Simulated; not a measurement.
# InGa2N3: a single-point run

Aim: a sound single-point run of InGa2N3. The structure is shown as the input types it. The cell is built on a prototype (ordering on zincblende) and needn't be the phase found in nature.

Program: an electronic-structure code. Level of theory: density functional or hybrid calculation with the settings of its input, plane waves (as first typed). These are calculated values, not measurements.

## Step 1: Starting point

Symmetry: Imm2, No. 44, orthorhombic system. Conventional cell: a = 3.280 Å, b = 9.893 Å, c = 4.676 Å, α = 90.00°, β = 90.00°, γ = 90.00°. Around Ga (site symmetry m) lie 4 N at 1.94 to 1.97 Å. N (site symmetry m) is surrounded by 3 Ga at 1.95 to 1.97 Å and 1 In at 2.16 Å. Around In (site symmetry mm2) lie 4 N at 2.13 to 2.16 Å. N (site symmetry mm2) has 2 Ga at 1.94 Å and 2 In at 2.13 Å as nearest neighbours.

As a file:

```cif
data_structure
_symmetry_space_group_name_H-M 'P 1'
_symmetry_Int_Tables_number 1
_cell_length_a 5.7117
_cell_length_b 5.7117
_cell_length_c 5.7117
_cell_angle_alpha 146.624
_cell_angle_beta 59.999
_cell_angle_gamma 131.678
_cell_volume 75.87
loop_
_atom_site_label
_atom_site_type_symbol
_atom_site_fract_x
_atom_site_fract_y
_atom_site_fract_z
_atom_site_occupancy
Ga1 Ga 0.67044 0.00092 0.66953 1
N1 N 0.44684 0.26799 0.17884 1
Ga2 Ga 0.33139 0.00092 0.33047 1
N2 N 0.08915 0.26799 0.82116 1
In1 In 0.00199 0.00199 0.00000 1
N3 N 0.71019 0.21019 0.50000 1
```

## Step 2: Running it

input.yaml

```yaml
crystal:
  lattice:
    - [-1.640186861, 4.9465337343, 2.3378406914]
    - [1.640186861, -4.9465337343, 2.3378406914]
    - [1.640186861, 4.9465337343, -2.3378406914]
  atoms:
    - { symbol: Ga, position: [0.6704446249, 1.0009181618, 0.6695264631] }
    - { symbol: "N", position: [0.4468353211, 0.267994923, 0.178840398] }
    - { symbol: Ga, position: [0.3313916986, 0.0009181618, 0.3304735369] }
    - { symbol: "N", position: [0.089154525, 0.267994923, 0.821159602] }
    - { symbol: In, position: [0.0019870922, 0.0019870922, 0.0] }
    - { symbol: "N", position: [0.7101867383, 0.2101867383, 0.5] }
kpoints:
  mp_grid: { grid: [2, 4, 6] }
hamiltonian:
  xc: pbe
scf:
  occupations: { method: fixed }
  n_extra_bands: 5
output:
  forces: true
  stress: true
  eigenvalues: true
```

Launch:

```bash
$ dft run input.yaml --threads 4 --pin off --max-ram 4608MiB --backend cpu --events-out ev --progress --plain --runs-dir out
```

**Question.** How will this run end, and is anything wrong with its input?

The run converged and reported no error, with warnings (symmetry narrowed by mesh). Its log warns: «crystal.symmetry: narrowed to the stabiliser of the k-point mesh — unitary ops 4 → 1; excluded 3 operations that carry a point of the 2×4×6 mesh (shift [0, 0 ...»

Look at the input: kpoints.mp_grid.grid is [2, 4, 6]. The mesh doesn't respect the lattice's symmetry: fewer operations survive, and spurious anisotropy appears.

To check: set kpoints.mp_grid.grid to [6, 6, 6].

Cost: of two timed runs behind this (inputs of 6 atoms), the shorter took 3.2 s of wall time and the longer 5.3 s, on 4 threads of Arm Neoverse N1. Of these: PBE single point, 5.3 s. The hosts were shared with other jobs. The program was a development build.
